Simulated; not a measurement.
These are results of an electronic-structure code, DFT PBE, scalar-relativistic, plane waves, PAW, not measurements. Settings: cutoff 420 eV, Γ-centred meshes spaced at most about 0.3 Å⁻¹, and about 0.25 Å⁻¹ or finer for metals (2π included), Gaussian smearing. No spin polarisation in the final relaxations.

The zero of energy is the elements' standard structures at the same level; no fitted shifts are applied.

A relaxed structure of HfSi3 has 15.69 Å³/atom, −0.05 eV/atom against the elements, no gap on its mesh:

```cif
data_structure
_symmetry_space_group_name_H-M 'Pm-3m'
_symmetry_Int_Tables_number 221
_cell_length_a 3.9740
_cell_length_b 3.9740
_cell_length_c 3.9740
_cell_angle_alpha 90.000
_cell_angle_beta 90.000
_cell_angle_gamma 90.000
_cell_volume 62.76
loop_
_atom_site_label
_atom_site_type_symbol
_atom_site_symmetry_multiplicity
_atom_site_Wyckoff_symbol
_atom_site_fract_x
_atom_site_fract_y
_atom_site_fract_z
_atom_site_occupancy
Hf1 Hf 1 a 0.00000 0.00000 0.00000 1
Si1 Si 3 c 0.00000 0.50000 0.50000 1
```

Question: Ge takes the place of Si on the same sites, and the cell is relaxed. What changes?

Answer: HfGe3 has a = 4.192 Å: 18.42 Å³/atom, −0.05 eV/atom against the elements, no gap on its mesh. The volume per atom changes by +17.4 % and the formation energy by +0.00 eV/atom (from unrounded values). Covalent radii: Si 1.11 Å, Ge 1.20 Å; electronegativities 1.90 and 2.01. The cell follows the size of the atom. Hf has 12 Ge at 2.96 Å; Ge has 4 Hf at 2.96 Å and 8 Ge at 2.96 Å.

```yaml
crystal:
  lattice:
    - [4.19201, 0.00000, 0.00000]
    - [0.00000, 4.19201, 0.00000]
    - [0.00000, 0.00000, 4.19201]
  atoms:
    - { symbol: Hf, position: [0.00000, 0.00000, 0.00000] }
    - { symbol: Ge, position: [0.00000, 0.50000, 0.50000] }
    - { symbol: Ge, position: [0.50000, 0.50000, 0.00000] }
    - { symbol: Ge, position: [0.50000, 0.00000, 0.50000] }
```

The two cells were relaxed from separate starts that ended on the same group and sites; neither need be the stable form of its compound. Spin–orbit coupling, which can matter for Hf, is left out. Cells relaxed within their symmetry can be saddle points.

Cost: of two of the runs behind this (PBE cell relaxation; inputs of 4 atoms), the shorter needed 52 s of wall time and the longer 80 s, on one thread of Intel Xeon at 2.5 GHz (Skylake/Cascade Lake). Launch command: `dft run input.yaml --threads 1 --pin off --max-ram 2560MiB --backend cpu --events-out ev --progress --plain --runs-dir out`. The hosts were shared, and the program was a development build.
